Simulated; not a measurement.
## EuS in the WC-type structure

The computed numbers are results of PBE, scalar-relativistic (collinear spin) in a plane-wave PAW code at 420 eV, Γ-centred 10×10×10 mesh, 0.05 eV Gaussian smearing; PAW files: the program's generated set soft_2.

```yaml
crystal:
  lattice:
    - [4.00791, 0.00000, 0.00000]
    - [-2.00395, 3.47095, 0.00000]
    - [0.00000, 0.00000, 3.69508]
  atoms:
    - { symbol: Eu, position: [0.00000, 0.00000, 0.00000] }
    - { symbol: S, position: [0.66667, 0.33333, 0.50000] }
```

This is a trial structure: such lanthanide and actinide compounds mostly take the rock-salt structure.

Magnetic state: ferromagnetic, site spin moments Eu 6.77; S -0.06 μB.

The run above is the reference. The same cell was run again with other input settings; several of them aren't fit for production, so the rows show the settings' effect and aren't properties of the material.

| keys changed | outcome | ΔE (meV/atom) | P (GPa) | gap on the mesh (eV) | cell moment (μB) | largest force component (eV/Å) | SCF iterations | rough core-seconds | new warnings |
| --- | --- | --- | --- | --- | --- | --- | --- | --- | --- |
| none (reference) | converged | 0.0 | 0.0 | metal | 7.00 | 0.000 | – | – | – |
| accuracy: "medium"; scf.occupations.method: "gaussian" → "methfessel_paxton"; scf.occupations.width: 0.05 → 0.005; hamiltonian.hubbard: {"sites": [{"species": "Eu", "l": "f", "u_eff": 5.0}], "double_counting": "fll"} | converged | – | 2.7 | 0.78 | 7.00 | 0.000 | 11 | 40 | – |
| kpoints.mp_grid.grid: [10, 10, 10] → [5, 5, 5] | converged | 3.1 | -0.1 | metal | 7.00 | 0.000 | 13 | 5 | – |
| hamiltonian.dispersion: "d3bjatm"; accuracy: "low" | converged | – | -2.0 | metal | 7.00 | 0.000 | 13 | 24 | – |
| scf.convergence.dr2_threshold: 1e-09; kpoints.mp_grid.grid: [10, 10, 10] → [12, 12, 12] | converged | 0.0 | 0.0 | metal | 7.00 | 0.000 | 15 | 40 | stress scf threshold loose |

ΔE is the energy with the smearing extrapolated to zero. It is left out where the change alters the Hamiltonian or the spin treatment. The varied runs start from atomic densities (corrected by the program's trained start where that serves), with the default search for lower states unless a row changes it, while the reference went on from a saved state, so a magnet may end in another state whatever the setting.

Q: What happens with these changes: scf.occupations.method: "gaussian" → "fermi_dirac"; scf.occupations.width: 0.05 → 0.025; kpoints.mp_grid.grid: [10, 10, 10] → [12, 12, 12]; hamiltonian.hubbard: {"sites": [{"species": "Eu", "l": "f", "u_eff": 5.0}], "double_counting": "fll"}?

A: outcome converged, P (GPa) 2.7, gap on the mesh (eV) 0.78, cell moment (μB) 7.00, largest force component (eV/Å) 0.000, SCF iterations 11, rough core-seconds 60.

The pair part of a dispersion correction pulls inward (a three-body part mostly pushes out), and in metals and ionic crystals with large ions it often overbinds.

2 further runs (cut off, refused for memory, with changed atoms or starts, or in doubt) are left out.

Of the reference: Semilocal functionals without a Hubbard U often give a metal, as here, for f-electron compounds that are insulators. No spin–orbit coupling, a notable omission for heavy elements. The run wasn't fully tested for a lower electronic state. Site moments are of spin, integrated over atomic spheres. The moments were started parallel, and the real magnetic order may be another.

Hardware for the timed runs behind this: 2 threads of Arm Neoverse V2. The hosts were shared, and the program was a development build.
